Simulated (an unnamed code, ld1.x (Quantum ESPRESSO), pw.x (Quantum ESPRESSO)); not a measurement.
Li (Z = 3): does the PAW potential hold in the solid?

```
Element                 : lithium (Li)
Generator               : ld1.x (Quantum ESPRESSO) 7.5
Type                    : PAW
Functional              : PBEsol
Relativity              : scalar-relativistic
Frozen core             : none
Valence charge          : 3
Reference configuration : 1s2 2s1 2p0
Partial waves           : 1s (bound): rcut 0.95, rcutus 1.15 bohr; 2s (bound): rcut 0.95, rcutus 1.15 bohr; 2p (bound, empty): rcut 3.25, rcutus 4.50 bohr; 2p channel at 0.3 Ry: rcut 3.25, rcutus 4.50 bohr; 3d channel at 0.3 Ry: rc 4.50 bohr
Local potential         : the d channel
Core correction         : none
Augmentation charge     : PSQ, inside the norm-conserving radii
```

Crystal test: sc Li in pw.x 7.5, no spin, 12³ k-points, Fermi–Dirac smearing 0.01 Ry, cutoffs 85/680 Ry. The reference is all-electron LAPW (unnamed code) with the same functional, mesh and smearing; V0 and B0 come from Birch–Murnaghan fits to the pressures at five volumes. Errors are pseudo minus all-electron; Δ is the rms difference of the E(V) curves that follow from these fits, minima aligned, over ±6 % about the mean V0. Mesh and smearing are coarse, so the numbers serve the comparison and aren't converged zero-temperature values; the lattice is a test structure that the element need not adopt.

```csv
V (Å³/atom),P all-electron (GPa),P pseudo (GPa)
19.514,0.59,1.73
20.027,0.25,1.59
20.541,-0.06,1.45
21.055,-0.34,1.30
21.568,-0.59,1.15
```

All-electron: a0 = 2.734 Å (V0 = 20.43 Å³/atom), B0 = 11.9 GPa.

Pseudopotential: mean pressure error (GPa): +1.47. The pressure does not cross zero within the volumes sampled, so no fit is given. The largest radius (4.50 bohr) exceeds half the bond length (2.59 bohr), so the spheres overlap, which is one possible source of error among others. This is a poor potential for the solid. Atomic configuration tests: test run stopped at test 3 of 4 (negative rho), 2 before it not solved.

Problem. At the middle volume, how do free energy and pressure move when the wave cutoff is lowered (ecutrho held at 680 Ry)?

Solution.

| cutoff (Ry) | shift of F (meV/atom) | shift of P (GPa) |
| --- | --- | --- |
| 38 | +116.0 | -3.59 |
| 51 | +15.5 | -0.62 |
| 68 | +1.4 | -0.09 |

The run at the middle volume (84 k-points, 11 iterations) took about 10 s on one core of a shared host (Neoverse-V2, 96 threads, 742 GiB, load 48).
